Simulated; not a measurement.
# Phonon spectrum of K3F2

Method: DFT PBE, scalar-relativistic, plane waves, PAW. Plane waves to 420 eV; Γ-centred k mesh 12×12×4; Fermi-Dirac smearing of 0.15 eV. No spin polarisation. Phonons by linear response, acoustic sum rule imposed.

Relaxed structure:
```xyz
5
Lattice="3.9641 0.0000 0.0000 -1.9821 3.4330 0.0000 0.0000 0.0000 10.2207" Properties=species:S:1:pos:R:3 pbc="T T T"
K     0.0000    2.2887    7.1437
K     0.0000    0.0000    0.0000
K     1.9821    1.1443    3.0769
F     0.0000    2.2887    1.5404
F     1.9821    1.1443    8.6803
```

The structure comes from a generated guess, relaxed at this level; another structure or a mixture of phases may lie lower. In a metal, frequencies and elastic constants depend on the k mesh and the smearing, soft modes and shear constants most. Some empty bands missed the eigensolver's threshold. The q mesh is coarse, so values between its points are rough.

Force constants from linear response on a 2×2×1 q mesh.

Question: Is the structure dynamically stable on this mesh?

Answer: Yes, on this mesh: no mode is imaginary.

Question: Give the frequencies (cm⁻¹; i marks imaginary ones) at the irreducible q points, in fractions of the reciprocal vectors.

Answer:
```json
{"q": "0.000 0.000 0.000", "star": "1", "frequencies": "0 0 0 50 50 79 79 106 131 134 134 137 137 165 231"}
{"q": "0.000 -0.500 0.000", "star": "3", "frequencies": "74 77 77 80 91 99 133 134 135 139 141 147 157 177 202"}
```

Timing: the PBE phonon run behind this took 9.3 min of wall time on one thread of AMD EPYC 7B13 (Zen 3), with a peak memory of 1.8 GiB. Launch command: `dft run input.yaml --threads 1 --pin off --max-ram 2560MiB --backend cpu --events-out ev --progress --plain --runs-dir out`. The host was shared, so the time is rough. The program was a development build.
